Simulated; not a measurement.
## KCl: reading a single point

```
K Cl
1.0
     0.00000    3.28339    3.28339
     3.28339    0.00000    3.28339
     3.28339    3.28339    0.00000
K Cl
1 1
Direct
  0.00000 0.00000 0.00000
  0.50000 0.50000 0.50000
```

Single point with r2SCAN, no spin polarisation. Cutoff 500 eV, PAW datasets, 7×7×7 Γ-centred k mesh, methfessel-paxton filling (width 0.0105 eV).

(1) Which orbitals make up the band edges?

(2) What is the formation energy?

(3) What is the band gap?

(4) How is the charge shared?

(5) What does the stress say?

(6) Are the atoms at rest?

(7) Describe some of the short contacts.

Origin: a known structure type with other elements, at an estimated volume, so it need not be a known compound.

Answers

(1) Within 0.7 eV of the edges, the states project mainly on Cl p (97 %) below the gap and on K s (81 %) and Cl s (13 %) above it.

(2) -2.21 eV an atom against the elements' usual phases (free molecules for gases, crystals otherwise, with no correction for O₂ or N₂), so it is bound against them; other compounds may still compete. Relaxing would lower it.

(3) The gap is 5.41 eV, direct at the points sampled. A semilocal functional usually gives too small a gap.

(4) Bader charges in e: K +0.87, Cl -0.87. In the mean K gives up most and Cl takes most.

(5) The pressure is -1.8 GPa (compression positive), so with the atoms held at these fractions the cell would first shrink.

(6) The forces vanish by the symmetry of the sites.

(7) K–Cl at 3.28 Å: least valence density 0.06 e/Å³ and ELF 0.03 there, a closed-shell (ionic or weak) contact. These are pseudo-fields; inside the PAW spheres they differ from the all-electron ones.

The run behind this (2 atoms in its input) took 7.9 s on one thread (processor not recorded). The program was a development build.
